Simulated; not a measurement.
**KErS2 (NaFeO2-type structure, lowered slightly to C2/m when read at 0.01 Å)**

The computed numbers are results of PBE+U (U_eff = 6 eV on Er 4f), scalar-relativistic (collinear spin) in a plane-wave PAW code at 420 eV, 8×8×8 k-mesh, Gaussian smearing of 0.05 eV. The datasets are the program's generated set soft_2.

```xyz
4
Lattice="2.0171 1.1544 7.3515 -2.0067 1.1586 7.3480 0.0088 -2.3241 7.3515" Properties=species:S:1:pos:R:3 pbc="T T T"
K     0.0096   -0.0055   11.0255
Er    0.0000    0.0000    0.0000
S     0.0026   -0.0015    5.8790
S     0.0166   -0.0096   16.1720
```

The compound is reported in the structure type of the start.

Magnetic state: ferromagnetic, site spin moments Er 2.99 μB.

Question: Which orbitals make up the states within about 0.6 eV of each band edge?

Answer: Valence edge: S 3p 93 %. Conduction edge: Er 4f 97 %. Shares are among the projected shells; the gap is 1.84 eV.

Density of states (tetrahedra, averaged over 0.5 eV; states/eV per cell of 4 atoms; energy in eV from the Fermi level; projections on Löwdin-orthogonalised atomic orbitals, summed over sites):

```tsv
E	total	S 3p	Er 4f down	Er 5d up	Er 5d down	K 4s
-6.60	6.8	0.0	6.8	0.0	0.0	0.0
-6.10	1.2	0.0	1.2	0.0	0.0	0.0
-5.60	0.0	0.0	0.0	0.0	0.0	0.0
-5.10	0.0	0.0	0.0	0.0	0.0	0.0
-4.60	0.0	0.0	0.0	0.0	0.0	0.0
-4.10	1.0	0.6	0.0	0.1	0.1	0.0
-3.60	3.0	2.1	0.0	0.2	0.3	0.0
-3.10	3.9	3.1	0.0	0.3	0.3	0.1
-2.60	6.6	5.0	0.0	0.7	0.6	0.1
-2.10	3.9	3.4	0.0	0.2	0.2	0.0
-1.60	4.5	4.1	0.1	0.1	0.1	0.0
-1.10	1.0	0.9	0.0	0.0	0.0	0.0
-0.60	0.0	0.0	0.0	0.0	0.0	0.0
-0.10	0.0	0.0	0.0	0.0	0.0	0.0
0.40	0.0	0.0	0.0	0.0	0.0	0.0
0.90	6.0	0.1	5.9	0.0	0.0	0.0
1.40	0.2	0.0	0.0	0.1	0.0	0.0
1.90	1.2	0.1	0.0	0.5	0.3	0.1
2.40	2.0	0.2	0.0	0.8	0.6	0.1
2.90	1.9	0.2	0.0	0.7	0.7	0.1
3.40	2.2	0.3	0.0	0.7	0.6	0.3
3.90	3.3	0.3	0.0	1.1	0.8	0.3
```

Formal charges K⁺, Er³⁺, S²⁻ leave Er³⁺ with an open 4f¹¹ shell. A part-filled shell gives a gap only if something splits it: here the Hubbard U pushes the occupied f orbitals down and the empty ones up, perhaps past the metal's d band, and the gap is 1.84 eV.

The lowest excitation takes an electron from S to Er, the pattern of a charge-transfer insulator.

Hund's first rule gives Er³⁺ with 11 f electrons 3 unpaired spins, a spin moment of 3 μB; the run has 2.99 μB on Er (atomic spheres) and 11.03 f electrons on orthogonalised orbitals. The moment is close to the ion's, so in this run the shell is localised and nearly fully polarised. Without spin–orbit coupling the orbital moment, which adds to the spin in such a shell (free ion: L = 6 beside 2S = 3), is missing, so this isn't the moment that neutrons would see.

Open d and f shells can converge to several self-consistent states; this is the one that the run reached. For elements this heavy, spin–orbit coupling would shift levels and gaps; it isn't included here. Site moments are of spin, integrated over atomic spheres. No antiparallel order was tried.

The state of the open shells isn't shown to be the lowest, and forces and pressures are less sure for it.

Cost: the run behind this (4 atoms in its input, 2 SCF iterations) took 2.2 min of wall time on 2 threads of Arm Neoverse V2, with a peak memory of 1.7 GiB. The command was `dft run input.yaml --threads 2 --pin off --max-ram 2662MiB --backend cpu --events-out ev --progress --plain --runs-dir out`. The host was shared, so the time is rough. The program was a development build.
